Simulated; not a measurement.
Kick test of a cell of Al5Ni3Pd2

It was reached by relaxing an invented guess, and it needn't be the stable form of this composition.

The calculation used DFT PBE, scalar-relativistic, plane waves, PAW. Cutoff 420 eV; k points 14×14×4 on the computed 10-atom cell (Γ-centred); Gaussian smearing, width 0.10 eV; no spin polarisation.

The cell below (10 atoms, space group P4/mmm (No. 123)) is relaxed within its symmetry.

```yaml
crystal:
  lattice:
    - [2.94420, 0.00000, 0.00000]
    - [0.00000, 2.94420, 0.00000]
    - [0.00000, 0.00000, 15.11143]
  atoms:
    - { symbol: Al, position: [0.50000, 0.50000, 0.78098] }
    - { symbol: Al, position: [0.50000, 0.50000, 0.00000] }
    - { symbol: Al, position: [0.50000, 0.50000, 0.21902] }
    - { symbol: Al, position: [0.50000, 0.50000, 0.40611] }
    - { symbol: Al, position: [0.50000, 0.50000, 0.59389] }
    - { symbol: Ni, position: [0.00000, 0.00000, 0.68746] }
    - { symbol: Ni, position: [0.00000, 0.00000, 0.31254] }
    - { symbol: Ni, position: [0.00000, 0.00000, 0.50000] }
    - { symbol: Pd, position: [0.00000, 0.00000, 0.89060] }
    - { symbol: Pd, position: [0.00000, 0.00000, 0.10940] }
```

For the test it was strained at random (σ = 1.5 % a component), the atoms were moved at random (σ = 0.10 Å), and all was relaxed again on a coarse 8×8×2 mesh (in the run’s order of axes) with 0.20 eV smearing, with no symmetry imposed.

Trial moments died out on the coarse mesh, so the last step has no spin; another magnetic start might hold.

Question: Does it come back?

Answer: It returns, within 1 meV/atom of the unmoved cell on that mesh and with the same symmetry when read at 0.1 Å. No instability shows in this cell; modes of other wave vectors, which need another repeat, aren't tested.

Wall times with 10 atoms in the input, where recorded: PBE single point (2 runs), 8 to 26 s each; PBE cell relaxation (2 runs), 2.7 to 3 min each. They ran on 4 threads of Intel Xeon at 2.5 GHz (Skylake/Cascade Lake). Launch command: `dft run input.yaml --threads 4 --pin off --max-ram 8192MiB --backend cpu --events-out ev --progress --plain --runs-dir out`. Each time covers all that its run computed. The hosts were shared with other jobs. The program was a development build.
